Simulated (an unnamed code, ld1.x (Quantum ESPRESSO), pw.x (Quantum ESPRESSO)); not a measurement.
From atom to crystal: RRKJ potential for Li (Z = 3)

ld1.x (Quantum ESPRESSO) 7.5 input, shortened:

```
&input
   title='Li', zed=3., rel=1, dft='PW', iswitch=3,
   config='[He] 2s1 2p0 3d-2'
 /
 &inputp
   pseudotype=2, tm=.false., lloc=0,
   nlcc=.true.
 /
3
2P  2  1   0.00   0.00  4.20  4.20  0.0
3D  3  2  -2.00   0.25  4.25  4.25  0.0
2S  1  0   1.00   0.00  2.50  2.50  0.0
 &test
   configts(1)='2s1 2p0'
 /
```

Crystal test: diamond Li in pw.x 7.5, no spin, 8³ k-points, Fermi–Dirac smearing 0.01 Ry, cutoffs 50/200 Ry. The reference is all-electron LAPW (unnamed code) with the same functional, mesh and smearing; V0 and B0 come from Birch–Murnaghan fits to the pressures at five volumes. Errors are pseudo minus all-electron; Δ is the rms difference of the E(V) curves that follow from these fits, minima aligned, over ±6 % about the mean V0. Mesh and smearing are coarse, so the numbers serve the comparison and aren't converged zero-temperature values; the lattice is a test structure that the element need not adopt.

All-electron: a0 = 5.734 Å (V0 = 23.57 Å³/atom), B0 = 5.8 GPa.

Q: How far does the potential miss the all-electron equation of state?

A: mean pressure error (GPa): -0.39. The pressure does not cross zero within the volumes sampled, so no fit is given. The largest radius (4.25 bohr) exceeds half the bond length (2.35 bohr), so the spheres overlap, which is one possible source of error among others. This is a poor potential for the solid.

```json
{"V (Å³/atom)": "22.439", "P all-electron (GPa)": "0.31", "P pseudo (GPa)": "-0.15"}
{"V (Å³/atom)": "23.029", "P all-electron (GPa)": "0.14", "P pseudo (GPa)": "-0.28"}
{"V (Å³/atom)": "23.620", "P all-electron (GPa)": "-0.01", "P pseudo (GPa)": "-0.40"}
{"V (Å³/atom)": "24.210", "P all-electron (GPa)": "-0.15", "P pseudo (GPa)": "-0.51"}
{"V (Å³/atom)": "24.801", "P all-electron (GPa)": "-0.27", "P pseudo (GPa)": "-0.60"}
```

Q: At the middle volume, how do free energy and pressure move when the wave cutoff is lowered (ecutrho kept at four times it)?

A:

```tsv
cutoff (Ry)	shift of F (meV/atom)	shift of P (GPa)
22	+0.1	-0.00
30	+0.1	-0.00
40	+0.0	+0.00
```

The run at the middle volume (29 k-points, 5 iterations) took about 4.5 s on one core of a shared host (Neoverse-V1, 32 threads, 247 GiB, load 32).
